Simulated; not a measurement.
Computed with DFT PBE, scalar-relativistic, plane waves, PAW. Cutoff 420 eV, Γ-centred meshes of about 0.25 Å⁻¹ or finer for metals and 0.3 Å⁻¹ for insulators (2π included), Gaussian smearing. Collinear spin where magnetic atoms keep a moment.

Relaxed structures of MnRuN2, with energies over the first row. Coordination counts N atoms around Mn and Ru (those within 1.25 times the shortest such distance or 1.15 times the sum of covalent radii).

```json
{"#": "1", "form": "P-4m2", "sites": "Mn 1a; Ru 1c; N 2g", "V (Å³/atom)": "10.6", "coordination": "Mn 4, Ru 4", "ΔE (meV/atom)": "0", "moments": "ferromagnetic moments up to 0.6 μB"}
{"#": "2", "form": "chalcopyrite type, I-42d", "sites": "Mn 4a; Ru 4b; N 8d", "V (Å³/atom)": "10.6", "coordination": "Mn 4, Ru 4", "ΔE (meV/atom)": "17", "moments": "ferromagnetic moments up to 0.4 μB"}
```

A further structure, relaxed alike (ferromagnetic moments up to 0.5 μB):

```xyz
4
Lattice="2.6388 0.0000 0.0000 -1.3194 2.2852 0.0000 0.0000 0.0000 6.3691" Properties=species:S:1:pos:R:3 pbc="T T T"
Mn    0.0000    0.0000    0.0000
Ru    0.0000    1.5235    3.1846
N     0.0000    1.5235    5.1846
N     0.0000    1.5235    1.1845
```

Question: Place it among the others.

Answer: It is the highest, 202 meV/atom above row 1, with space group P-6m2 (No. 187) and 9.6 Å³/atom. Counting N atoms around Mn and Ru, this cell has Mn 6, Ru 2 and row 1 has Mn 4, Ru 4. Around Mn lie 6 N at 1.93 Å; Ru has 2 N at 2.00 Å and 6 Ru at 2.64 Å; N is surrounded by 3 Mn at 1.93 Å and 1 Ru at 2.00 Å.

For metals, differences of a few meV/atom aren't resolved. Another magnetic order may lie lower. Cells relaxed within their symmetry can be saddle points.

Wall-clock times, where recorded: PBE cell relaxation (3 runs, 4 to 8 atoms), 3.2 to 13 min each on one thread; PBE phonon run, 19 min on 3 threads. They ran on Intel Xeon at 2.7 GHz. Launch command of the longest: `dft run input.yaml --threads 3 --pin off --max-ram 7680MiB --backend cpu --events-out ev --progress --plain --runs-dir out`. Each time covers all that its run computed. The hosts were shared, so the times are rough. The program was a development build.
